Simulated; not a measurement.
Method: DFT PBE, scalar-relativistic, plane waves, PAW. Settings: cutoff 420 eV, Γ-centred meshes spaced at most about 0.3 Å⁻¹, and about 0.25 Å⁻¹ or finer for metals (2π included), Gaussian smearing. No spin polarisation.

Each guess is relaxed in cell and atoms at zero pressure, on a coarse mesh first where it starts far from rest and then on a converged one. The steps can't lower the symmetry of the start, but it can rise. Energies are static (0 K, no zero-point motion).

Two unrelaxed guesses for GaP4:

A.

```
Ga P
1.0
    -3.38241    3.38241    2.10022
     3.38241   -3.38241    2.10022
     3.38241    3.38241   -2.10022
Ga P
1 4
Direct
  0.00000 0.00000 0.00000
  0.40069 0.19873 0.59941
  0.59931 0.80127 0.40059
  0.80127 0.40069 0.20196
  0.19873 0.59931 0.79804
```

B.

```
Ga P
1.0
     3.94919    0.00000    0.00000
    -1.97460    3.42010    0.00000
     0.00000    0.00000    8.90378
Ga P
1 4
Direct
  0.00000 0.00000 0.50000
  0.33333 0.66667 0.00000
  0.66667 0.33333 0.00000
  0.33333 0.66667 0.50000
  0.66667 0.33333 0.50000
```

Task: Which guess leads to the lower structure, and by how much?

Result: B ends lower, by 24 meV/atom. A: I4/m at 19.2 Å³/atom → I4/m at 17.8 Å³/atom; B: P6/mmm at 24.1 Å³/atom → P6/mmm at 17.3 Å³/atom. Counting P atoms around Ga (those within 1.25 times the shortest such distance or 1.15 times the sum of covalent radii), the end of A has Ga 4 and the end of B has Ga 6. The end of A holds P–P pairs (shortest 2.14 Å); the end of B holds P–P chains (shortest 2.41 Å). End of A. Conventional cell: a = 6.182 Å, c = 4.655 Å. Ga has 4 P at 2.58 Å; P is surrounded by 1 P at 2.14 Å and 1 Ga at 2.58 Å. End of B. Conventional cell: a = 4.555 Å, c = 4.816 Å. Around Ga lie 6 P at 2.63 Å; P on its first site is surrounded by 2 P at 2.41 Å and 3 P at 2.63 Å; P on its second site has 2 P at 2.41 Å, 3 Ga at 2.63 Å and 3 P at 2.63 Å.

Ends held by symmetry can be saddle points. Neither end is the lowest form computed: that has space group Cmmm (No. 65) and lies 195 meV/atom below the better end. Even the lowest of the cells shown lies +0.40 eV/atom against the elements. The k mesh leaves some 4 meV/atom of noise in the energy of each metallic cell. Weakly bound directions are ill-defined at this level, which has no dispersion term (I4/m), and this can change margins and order among such cells. In P6/mmm, I4/m an odd number of electrons in the primitive cell allows no gap without spin; a larger cell or a magnetic state could open one. Some types were kept out of the candidates beforehand, so the set may lack a known form.
